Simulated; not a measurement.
Level of theory: DFT PBE, scalar-relativistic, plane waves, PAW. Cutoff 420 eV, Γ-centred meshes of about 0.25 Å⁻¹ or finer for metals and 0.3 Å⁻¹ for insulators (2π included), Gaussian smearing. Collinear spin where magnetic atoms keep a moment.

Relaxed structures of HfTe5Mo, with energies over the first row. Coordination counts Te atoms around Hf and Mo (those within 1.25 times the shortest such distance or 1.15 times the sum of covalent radii; a plus sign parts nearer from farther groups).

| # | form | sites | V (Å³/atom) | coordination | ΔE (meV/atom) | moments |
| --- | --- | --- | --- | --- | --- | --- |
| 1 | P2_1/m | Hf 2e; Te 2e, 2e, 2e, 2e, 2e; Mo 2e | 30.1 | Hf 6+2, Mo 6 | 0 | no moments |
| 2 | P3m1 | Hf 1a; Te 1b, 1c, 1a, 1a, 1b; Mo 1b | 29.3 | Hf 6, Mo 6 | 127 | no moments |

A further structure, relaxed alike (ferromagnetic moments up to 0.6 μB):

```cif
data_structure
_symmetry_space_group_name_H-M 'P4/mmm'
_symmetry_Int_Tables_number 123
_cell_length_a 4.6220
_cell_length_b 4.6220
_cell_length_c 8.3301
_cell_angle_alpha 90.000
_cell_angle_beta 90.000
_cell_angle_gamma 90.000
_cell_volume 177.95
loop_
_atom_site_label
_atom_site_type_symbol
_atom_site_symmetry_multiplicity
_atom_site_Wyckoff_symbol
_atom_site_fract_x
_atom_site_fract_y
_atom_site_fract_z
_atom_site_occupancy
Hf1 Hf 1 c 0.50000 0.50000 0.00000 1
Te1 Te 1 a 0.00000 0.00000 0.00000 1
Te2 Te 4 i 0.00000 0.50000 0.29940 1
Mo1 Mo 1 b 0.00000 0.00000 0.50000 1
```

Task: Place it among the others.

Result: It is the highest, 561 meV/atom above row 1, with space group P4/mmm (No. 123) and 25.4 Å³/atom. Counting Te atoms around Hf and Mo, this cell has Hf 12, Mo 8 and row 1 has Hf 6+2, Mo 6. Row 1 holds Te–Te pairs (shortest 2.93 Å); in this cell the shortest Te–Te distance is 3.27 Å, near bonding range too. Hf has 12 Te at 3.27–3.40 Å; Te on a site of symmetry 4/mmm has 4 Hf at 3.27 Å and 8 Te at 3.40 Å; around Te on a site of symmetry 2mm lie 2 Mo at 2.85 Å, 7 Te at 3.27–3.40 Å and 2 Hf at 3.40 Å; Mo has 8 Te at 2.85 Å.

Weakly bound directions are ill-defined at this level, which has no dispersion term (P2_1/m, P3m1), and this can change margins and order among such cells. These runs have no spin–orbit coupling, which can matter for Hf and Te. The magnetic state reached may not be the lowest. Trial moments fell under 0.15 μB along the way in P3m1; another start might hold them. Cells relaxed within their symmetry can be saddle points. Some candidate types were left out of the draw beforehand, so a known form may be missing.

Wall time of the runs, where recorded: PBE single point (7 atoms), 35 s on one thread; PBE cell relaxation (3 runs, 7 to 14 atoms), 83 s to 11 min each on 1 to 4 threads. They ran on Intel Xeon Platinum 8259CL (Skylake/Cascade Lake). Launch command of the longest: `dft run input.yaml --threads 1 --pin off --max-ram 2560MiB --backend cpu --events-out ev --progress --plain --runs-dir out`. This isn't a like-for-like benchmark. The hosts were shared, so the times are rough. The program was a development build.
